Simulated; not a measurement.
This trial cell of Zn₂CdSe₃ was written down by chemical analogy (Imm2, No. 44). Its size is a guess.

```
Zn Cd Se
1.0
    -2.05000    6.15000    2.90000
     2.05000   -6.15000    2.90000
     2.05000    6.15000   -2.90000
Zn Cd Se
2 1 3
Direct
  0.66670 0.00000 0.66670
  0.33330 0.00000 0.33330
  0.00000 0.00000 0.00000
  0.58330 0.75000 0.83330
  0.91670 0.75000 0.16670
  0.25000 0.75000 0.50000
```

Computed with an electronic-structure code, DFT PBE, scalar-relativistic, plane waves, PAW. Cutoff 420 eV, Gaussian smearing, Γ-centred meshes. Cell and atoms relax first on a coarse mesh, the cell is then made exact in the group found at 0.06 to 0.08 Å, and last on a converged mesh; the steps can't lower the symmetry of their start. No spin polarisation.

A guess keeps its type if space group and coordination stay and the shape of the cell changes little (axis ratios within about 15 %, angles within 6°); the volume may change.

**Question.** Will the relaxed cell still be of the starting type?

**Answer.** It keeps its type. The symmetry stays Imm2 (No. 44). The volume per atom grows by 4.4 %, from 24.4 to 25.4 Å³. The shortest distance goes from 2.51 Å (Cd–Se and Zn–Se) to 2.48 Å (Zn–Se). Counting neighbours within 15 % of an atom's shortest distance, the start has Cd 4, Se 4, Zn 4 and the end Cd 4, Se 4, Zn 4.

The last run used an 8×8×8 mesh for its 6-atom cell and Gaussian smearing of 0.02 eV. A structure relaxed within its symmetry needn't be a true minimum.

Of two of the runs behind this (PBE cell relaxation; inputs of 6 atoms), the shorter needed 2.4 min of wall time and the longer 9.2 min, on one thread of Intel Xeon at 2.5 GHz (Skylake/Cascade Lake). Launch command: `dft run input.yaml --threads 1 --pin off --max-ram 2560MiB --backend cpu --events-out ev --progress --plain --runs-dir out`. The hosts were shared with other jobs. The program was a development build.
